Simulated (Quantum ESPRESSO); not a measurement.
Crystal: TaSe2.

```
Ta Se
1.0
     0.00000    3.18769    3.18769
     3.18769    0.00000    3.18769
     3.18769    3.18769    0.00000
Ta Se
1 2
Direct
  0.00000 0.00000 0.00000
  0.25000 0.25000 0.25000
  0.75000 0.75000 0.75000
```

Measurements of this composition are mostly on another form, of space group No. 194.

Base run:

```yaml
Program: Quantum ESPRESSO 7.5
Functional: PW91
Potentials_or_basis: PseudoDojo 0.4.1 SR PBE standard
Cutoff: 1170 eV
Density_cutoff: 4680 eV
k_mesh: 5 × 5 × 5
Occupations: gaussian, width 0.05 eV
Spin: collinear spin, ferromagnetic start
Starting_moments: "[1.0, 0.0, 0.0] μB"
Hubbard_terms: Ta d U = 3 eV
```

Its results: band gap on the k mesh none (metal or under the smearing width); pressure 2.8 GPa; net moment 1.67 μB per cell; site moments Ta +1.24; Se -0.11 μB.

Task: The run is repeated on the same cell with these changes: functional from PW91 to LDA. What comes out?

Result: Band gap on the k mesh none (metal or under the smearing width); pressure -4.6 GPa; net moment 1.67 μB per cell; site moments Ta +1.09; Se -0.01 μB.

LDA binds more tightly than PW91, so the same cell stands under less pressure.

Caveats: the potentials were made for another functional, which shifts forces and pressure.

Wall-clock times with 3 atoms in the input: LDA+U single point, 59 s; PW91+U single point, 98 s. They ran on 2 MPI ranks of Arm Neoverse V1. Launch command: `OMP_NUM_THREADS=1 mpirun -n 2 pw.x -nk 2 -in pw.in > pw.out`. This isn't a like-for-like benchmark. The hosts were shared with other jobs, which can slow a run.
